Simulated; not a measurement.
# Al5W: one candidate of a structure search, part 2 of 2

The task: take a trial cell of Al5W to zero force and stress.

DFT PBE, scalar-relativistic, plane waves, PAW.

## 4. Final relaxation

The end of the coarse run is made exact in the group found at a tolerance of 0.06 Å and reduced to its primitive cell.

Input file input.yaml:

```yaml
crystal:
  lattice:
    - [5.3064844865, 0.0, 0.0]
    - [-2.6532422432, 4.5955503701, 0.0]
    - [0.0, 0.0, 4.7980738321]
  atoms:
    - { symbol: Al, position: [0.6666666667, 0.3333333333, 0.5] }
    - { symbol: Al, position: [0.1682723503, 0.3365447006, 0.5] }
    - { symbol: Al, position: [0.6634552994, 0.8317276497, 0.5] }
    - { symbol: Al, position: [0.1682723503, 0.8317276497, 0.5] }
    - { symbol: Al, position: [0.6666666667, 0.3333333333, 0.0] }
    - { symbol: W, position: [0.3333333333, 0.6666666667, 0.0] }
basis:
  ecutwfc: 420
kpoints:
  mp_grid: { grid: [12, 12, 8] }
hamiltonian:
  xc: pbe
scf:
  occupations: { method: gaussian, width: 0.1 }
output:
  forces: true
  stress: true
  eigenvalues: true
  write_density: true
  write_potential: true
  elf: true
  volumetric_format: npy
relax:
  adjacent_minimum: "off"
  f_tol: 0.01
  max_steps: 80
  cell: { stress_tol: 0.05 }
```

Started as:

```sh
$ dft run input.yaml --threads 1 --pin off --max-ram 2560MiB --backend cpu --events-out ev --progress --plain --runs-dir out
```

Log, shortened:

```text
Warning: RAYON_NUM_THREADS=1 ignored (pool sized by the plan → 1); use --threads N
[...]
Pseudopotentials: kind: paw
Pseudopotential: Al, paw, valence charge 3, recommended cutoff 420 eV (normal), Al.paw
Pseudopotential: W, paw, valence charge 14, recommended cutoff 420 eV (normal), W.paw
Functional definition: PBE
[...]
Crystal: 6 atoms, lattice volume = 117.007 Å³
Basis set: ecut = 420 eV, 2279 PW (Γ), exchange–correlation on 72×72×72 points (8 copies of the dense FFT grid, shifted against one another)
Bands: 21, of which v1, the nominal top of the filled ones, is band 15 counted from 1 (14 counted from 0)
Symmetry: 12 space group operations
Space group: P-6m2 (ITA 187), of the structure as read, at distance tolerance 4.9e-5 Å
k-points: 95 of 1152 (time reversal used)
[...]
  k-point 0: bands = ["-65.9442", "-30.1991", "-30.1991", "-30.0759", "-2.3941", "2.8697", "3.9068", "3.9068", "4.3638", "4.4265", "5.4703", "5.4703", "5.7355", "6.7388", "6.7388", "8.0135", "8.0135", "9.5393", "10.2245", "11.6394", "11.6394"]
[...]
--- Relaxed structure (3 steps of the walk, 3 accepted, 1 SCFs on fresh bases) ---
  F+E_penalty+E_count = -13067.77783925 eV   max|allowed force component| = 1.409e-3 eV/Å   (the final SCF, on the basis selected at the relaxed cell)
  cell:  # Å, volume = 117.1800 Å³
    - [5.296299079960457, -2.881205284004453e-11, 0.0]
    - [-2.6481495399552766, 4.586729549300313, 0.0]
    - [0.0, 0.0, 4.8236726832854115]
  atoms:
    - { symbol: Al, position: [0.6666666666666666, 0.33333333333333326, 0.5] }
    - { symbol: Al, position: [0.168741827469109, 0.33748365493821797, 0.5] }
    - { symbol: Al, position: [0.6625163450617819, 0.8312581725308907, 0.5] }
    - { symbol: Al, position: [0.16874182746910898, 0.8312581725308907, 0.5] }
    - { symbol: Al, position: [0.6666666666666666, 0.33333333333333326, 0.0] }
    - { symbol: W, position: [0.3333333333333333, 0.6666666666666665, 0.0] }
```

Wall time 100 s (1 thread of Intel Xeon Platinum 8259CL at 2.50GHz (Skylake/Cascade Lake), shared host); peak memory 0.56 GiB.

The steps of the relaxation:

```
step  E - E(step 1) (eV/cell)  largest force component (eV/Å)  pressure (GPa)  volume (Å³)
   1                   0.0000                          0.0650            0.15       117.01
   2                  -0.0017                          0.0072           -0.03       117.27
   3                  -0.0020                          0.0014            0.01       117.18
   4                  -0.0021                          0.0014            0.02       117.18
```

Step 1 is the start. Step 4 repeats the geometry before it on a plane-wave basis chosen anew for that cell, so its energy need not be comparable with the rows above.

|  | before | after | change |
| --- | --- | --- | --- |
| a (Å) | 5.306 | 5.296 | -0.2 % |
| b (Å) | 5.306 | 5.296 | -0.2 % |
| c (Å) | 4.798 | 4.824 | +0.5 % |
| volume (Å³/atom) | 19.50 | 19.53 | +0.1 % |
| shortest distance (Å) | 2.399 | 2.412 | +0.5 % |
| space group (0.01 Å) | P-6m2 | P-6m2 | same |

Forces and stress were held to the start's 12 operations: a distortion of lower symmetry was not tested.

Density in a lattice plane of the grid's cell (edges 5.30 and 5.30 Å, at 0.000 of the third edge), which holds Al and W.

Ten even steps from '0' (0.02 e/Å³) to '9' (5.17 e/Å³):
```
000000000000000000000000
000000000000000000000000
000000001222100000000000
000000125665310000000000
000001479997310000000000
000014898897310000000000
000126987985100000000000
000137999852000000000000
000136886420000000000000
000123332100000000000000
000001100000000000000000
000000000000000000000000
000000000000000000000000
000000000000000000000000
000000000000000000000000
000000000000000000000000
000000000000000000000000
000000000000000000000000
000000000000000000000000
000000000000000000000000
```
Columns run along the first of these edges and rows up along the second, over one cell in 24 and 20 even steps from the bottom left corner. Atoms in the plane (fractional): Al at (0.67, 0.33), W at (0.33, 0.67).

ELF in the same plane.

Ten even steps from '0' (0.02) to '9' (0.78):
```
000011233344443332110000
000112222333322222110000
011111224565432211110000
112212368888642122110000
222224787679742222211111
332247851168632233322223
432368710387433454433445
643478755885335666555666
643478998753468887667888
743357775434789974347998
643233332357999620137998
642211223468985111026998
432212234578841254027886
322212234577511451047764
211111223565310001356532
111111123456543345554321
000000113467888887542110
000000123578999986421000
000000124578998764311000
000001234566766543210000
```
Columns run along the first of these edges and rows up along the second, over one cell in 24 and 20 even steps from the bottom left corner. Atoms in the plane (fractional): Al at (0.67, 0.33), W at (0.33, 0.67).

Both are smooth fields of the valence electrons: close to the nuclei they are not physical.

The highest ELF values outside the cores: 0.80 on the Al–Al line, 1.3 Å from Al; 0.79 on the Al–W line, 1.0 Å from Al; 0.70 beside Al, off the lines to its neighbours, 1.2 Å from Al.

## 5. A run with other settings

Input file input.yaml:

```yaml
crystal:
  lattice:
    - [5.29629908, 0.0, 0.0]
    - [-2.64814954, 4.5867295493, 0.0]
    - [0.0, 0.0, 4.8236726833]
  atoms:
    - { symbol: Al, position: [0.6666666667, 0.3333333333, 0.5] }
    - { symbol: Al, position: [0.1687418275, 0.3374836549, 0.5] }
    - { symbol: Al, position: [0.6625163451, 0.8312581725, 0.5] }
    - { symbol: Al, position: [0.1687418275, 0.8312581725, 0.5] }
    - { symbol: Al, position: [0.6666666667, 0.3333333333, 0.0] }
    - { symbol: W, position: [0.3333333333, 0.6666666667, 0.0] }
basis:
  ecutwfc: 420
kpoints:
  mp_grid: { grid: [12, 12, 8] }
hamiltonian:
  xc: pbe
scf:
  occupations: { method: gaussian, width: 0.1 }
  max_iter: 5
output:
  forces: true
  eigenvalues: true
  stress: true
```

Started as:

```sh
$ dft run input.yaml --threads 1 --pin off --max-ram 2560MiB --backend cpu --events-out ev --progress --plain --runs-dir out
```

Log:

```text
Warning: RAYON_NUM_THREADS=1 ignored (pool sized by the plan → 1); use --threads N
[... 9 set-up lines as earlier in the session ...]
Crystal: 6 atoms, lattice volume = 117.180 Å³
Basis set: ecut = 420 eV, 2279 PW (Γ), exchange–correlation on 72×72×72 points (8 copies of the dense FFT grid, shifted against one another)
Bands: 21, of which v1, the nominal top of the filled ones, is band 15 counted from 1 (14 counted from 0)
[... 2 set-up lines as earlier in the session ...]
k-points: 95 of 1152 (time reversal used)
[... 8 set-up lines as earlier in the session ...]
SCF iter   1: F=—  HF=-13067.780049 eV  |F-HF|=—  |Δ(HF+E_count)|=         —  Δρ=3.67e-3  dr2=2.19e-2  ethr=1.77e-3  ⟨swp⟩=7.3  Hψ=11501  notcnv=0
preconditioner: auto → Kerker (q_TF=auto, 2.162 Å⁻¹)  [metal: Δε(μ)=0.017 eV  Ē_g=5.317 eV  σ=0.100 eV  W_gap=0.10  n_scr=20 (ndim 8)  ℏωp=15.7 eV  f_vac=0.000  D(μ)=5.68/eV (n_scr^D=58)]
SCF iter   2: F=—  HF=-13067.779297 eV  |F-HF|=—  |Δ(HF+E_count)|=   7.52e-4  Δρ=2.40e-3  dr2=1.19e-2  ethr=7.54e-5  ⟨swp⟩=1.1  Hψ=2760  notcnv=0
SCF iter   3: F=—  HF=-13067.778073 eV  |F-HF|=—  |Δ(HF+E_count)|=   1.22e-3  Δρ=9.14e-4  dr2=2.07e-3  ethr=4.09e-5  ⟨swp⟩=6.0  Hψ=13604  notcnv=0
SCF iter   4: F=—  HF=-13067.777949 eV  |F-HF|=—  |Δ(HF+E_count)|=   1.24e-4  Δρ=4.49e-4  dr2=5.40e-4  ethr=7.14e-6  ⟨swp⟩=3.5  Hψ=9956  notcnv=0
SCF iter   5: F=—  HF=-13067.777820 eV  |F-HF|=—  |Δ(HF+E_count)|=   1.29e-4  Δρ=9.67e-5  dr2=2.45e-5  ethr=1.86e-6  ⟨swp⟩=3.8  Hψ=10244  notcnv=0
Error: did not converge after 5 iterations: dr2 = 2.45e-5 (threshold 1.00e-7), under the density mixer `msr1`, which `scf.mixing.algorithm: auto` chose by the deck's other keys (type `scf.mixing.algorithm: msr1` to keep it); raise `scf.max_iter`, which need not help a stalled SCF, or adjust the mixing (`scf.mixing`) or, under a smearing, its width (`scf.occupations.width`, in either direction: another width is another result); this SCF holds its density and magnetisation to the symmetry operations that it keeps, and cannot end on a state that breaks one of them: if the state sought breaks one, re-run with `crystal.symmetry.detect: false`, without `crystal.symmetry.time_reversal: true`, on a non-collinear deck whose state breaks time reversal, with `crystal.symmetry.time_reversal: false` beside it (there exact exchange or a DFT+U term alone can polarise the run; a magnetic state wants starting moments), where the deck allows it (that run may end on another state, and need not converge either); this run sums exchange and correlation on more points than the dense box has (`basis.xc_grid`), where a deck that converges on the dense box may not converge: try another level (where the key is left out runs that use forces, runs that use the stress, dielectric runs by a finite field, finite-displacement phonons, runs of phonons.displacement_patterns under a GGA or a meta-GGA, phonons by method: dfpt, dielectric runs by the response, runs on support functions, runs on PAW files under a meta-GGA or a hybrid on one, runs at kind: all_electron or under a hybrid on a GGA, runs under a text's formulas of a gradient, and runs on PAW files that evaluate rPW86 or Becke's exchange or LYP's correlation can take a finer level, which can go by the root key accuracy; a number is taken as typed), or, where it is served, `1`, the dense box, on which forces and the stress change with where the atoms sit on the grid; a lower level also moves a field's Born charges, by the response (dielectric, § Limitations, in the input reference) or by a finite field; under a meta-GGA, try another mixer (`scf.mixing.algorithm: anderson` or `broyden`); mind that the stability of the state on which such a run converges can go unchecked at the default of `scf.lower_state_search`; see `basis.xc_grid`, Limitations — the other mixer that `auto` picks from is left to try (`scf.mixing.algorithm: broyden`); it can need more iterations, either can converge an SCF that the other leaves open, and the two can end on different states; the input reference at `scf.mixing.algorithm` says more, and from which start to try it
```

It took 32 s on 1 thread of Intel Xeon Platinum 8259CL at 2.50GHz (Skylake/Cascade Lake), shared host; peak memory 0.48 GiB.

Residual by cycle in both runs. The quantity is the density residual dr2, in eV.

```csv
cycle,this run,step 4
1,0.0219,0.0236
2,0.0119,0.0126
3,0.00207,0.00218
4,5.4e-4,5.7e-4
5,2.4e-5,2.4e-5
6,-,4.2e-6
7,-,1.3e-7
8,-,2.3e-9
```

## 6. Diagnosis

No self-consistency after 5 cycles. The density residual dr2 fell from 0.0219 to 2.4e-5 eV (threshold 1.0e-7) and was still falling. Nothing that it prints is a result.

Look at the input: scf.max_iter is 5. The cap on SCF cycles is too low for this system: the loop was cut off before the input and output densities agreed.

Remedy: delete scf.max_iter (the default then holds).

## 7. Results

The summary covers parts 1 to 2. Changes of volume or cell count from the first structure of part 1.

| quantity | value |
| --- | --- |
| symmetry at the end (tolerance 0.05 Å) | space group P-6m2 (No. 187) |
| conventional cell | a = 5.296 Å, b = 5.296 Å, c = 4.824 Å, α = 90.00°, β = 90.00°, γ = 120.00° |
| volume | 19.53 Å³/atom |
| energy over the elements | +0.76 eV/atom |
| gap on the mesh | none (metal) |

In words: The symmetry goes from space group P-6 (No. 174) to space group P-6m2 (No. 187), and the volume per atom grows by 19.3 % from the first guess. The formation energy is positive, so the separate elements lie lower. No finished test with a distortion of lower symmetry is shown, so the end may be a saddle point. The runs treat W without spin-orbit coupling.
